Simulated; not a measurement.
The elements of this relaxed trial crystal are hidden behind letters.

```
lattice vectors (Å)
  -1.5378    1.5378    6.4764
   1.5378   -1.5378    6.4764
   1.5378    1.5378   -6.4764
fractional positions
X 0.6731 0.6731 0.0000
X 0.3269 0.3269 0.0000
Z 0.0000 0.0000 0.0000
Q 0.1758 0.1758 0.0000
Q 0.8242 0.8242 0.0000
Q 0.5000 0.5000 0.0000
```

Computed with an electronic-structure code, DFT PBE, scalar-relativistic, plane waves, PAW. Settings of the last relaxation (6-atom cell): 420 eV, 12×12×12 k points, Gaussian smearing of 0.02 eV, no spin polarisation.

* Space group: I4/mmm (No. 139)
* Conventional cell: a = 3.076 Å, c = 12.953 Å
* Volume per atom: 10.21 Å³
* Density: 5.71 g/cm³
* Energy over the elements: −0.458 eV/atom
* Gap on the 12×12×12 mesh of the 6-atom cell: 2.01 eV

Energies are uncorrected and count from the elements' standard states at the same level.

Question: X is a p-block element of period 3, Z is a p-block element of period 5 and Q is a p-block element of period 2. Which elements are they?

Answer: X = Al, Z = In, Q = N, so the formula is Al2InN3. Density times volume gives a mean mass of 5.71 × 10.21/1.6605 = 35.1 u per atom, and this set has 35.1 u. Al has 1 N at 1.96 Å and 5 N at 2.18–2.24 Å; around In lie 6 N at 2.17–2.28 Å; N on a site of symmetry 4mm is surrounded by 1 Al at 1.96 Å, 4 Al at 2.18 Å and 1 In at 2.28 Å; 1 more site not described. Other sets within the hints have nearly the same mass, so mass alone doesn't settle it; this one was computed.

Kohn–Sham gaps at this level usually fall short of measured ones. A structure relaxed within its symmetry needn't be a true minimum. Another cell of Al2InN3 relaxed alike, in I-4m2, lies 0.34 eV/atom lower, so this cell isn't the stable form at this level.

Wall time of the runs with 6 atoms in the input, where recorded: PBE single point (2 runs), 4.8 to 24 s each; PBE cell relaxation (3 runs), 44 to 89 s each. They ran on one thread of Arm Neoverse V2. Launch command: `dft run input.yaml --threads 1 --pin off --max-ram 2560MiB --backend cpu --events-out ev --progress --plain --runs-dir out`. The times give a sense of scale, and aren't a controlled comparison. The hosts were shared, so the times are rough. The program was a development build.
